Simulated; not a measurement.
All numbers below come from DFT PBE, scalar-relativistic, plane waves, PAW. All cells share a 420 eV cutoff and Γ-centred k meshes spaced at most about 0.3 Å⁻¹ (about 0.25 or finer for metals, 2π included). Collinear spin in cells that started with moments and kept them past the coarse steps, no spin elsewhere.

These are static total energies at zero pressure. All come from trial cells, and lower structures may exist.

Task: These unrelaxed guesses for WBrCl3 are each relaxed within their symmetry. Order them by the energy at which they end, lowest first.
A.

```
W Br Cl
1.0
     3.39514    1.96019    2.94356
    -3.39514    1.96019    2.94356
     0.00000   -3.92038    2.94356
W Br Cl
1 1 3
Direct
  0.00183 0.00183 0.00183
  0.47343 0.47343 0.47343
  0.10317 0.52877 0.52877
  0.52877 0.52877 0.10317
  0.52877 0.10317 0.52877
```

B.

```
W Br Cl
1.0
     5.08595    0.00000    0.00000
     0.00000    5.08595    0.00000
     0.00000    0.00000    5.07630
W Br Cl
1 1 3
Direct
  0.50000 0.50000 0.99719
  0.00000 0.00000 0.48549
  0.00000 0.50000 0.48522
  0.00000 0.00000 0.98540
  0.50000 0.00000 0.48522
```

C.

```
W Br Cl
1.0
     4.94689    0.00000    0.00000
     0.00000    4.94689    0.00000
     0.00000    0.00000    4.94689
W Br Cl
1 1 3
Direct
  0.50000 0.50000 0.50000
  0.00000 0.00000 0.00000
  0.50000 0.00000 0.50000
  0.50000 0.50000 0.00000
  0.00000 0.50000 0.50000
```

Result: A (ends in R3m, 0 meV/atom), C (ends in Pm-3m, cubic perovskite type, 0.50 eV/atom), B (ends in P4mm, 0.86 eV/atom).

Weakly bound directions are ill-defined at this level, which has no dispersion term (R3m, P4mm), and this can change margins and order among such cells. Spin–orbit coupling, which can matter for W, is left out. A magnetic state wasn't ruled out in cells without spin, among them Pm-3m. The magnetic state reached may not be the lowest. Cells relaxed within their symmetry can be saddle points. Some candidate types were left out of the draw beforehand, so a known form may be missing.

Run times: 3 of the runs behind this (PBE cell relaxation; inputs of 5 atoms) needed 14 s to 7.8 min of wall time each, on one thread of Arm Neoverse V2. Launch command: `dft run input.yaml --threads 1 --pin off --max-ram 2560MiB --backend cpu --events-out ev --progress --plain --runs-dir out`. The hosts were shared, and the program was a development build.
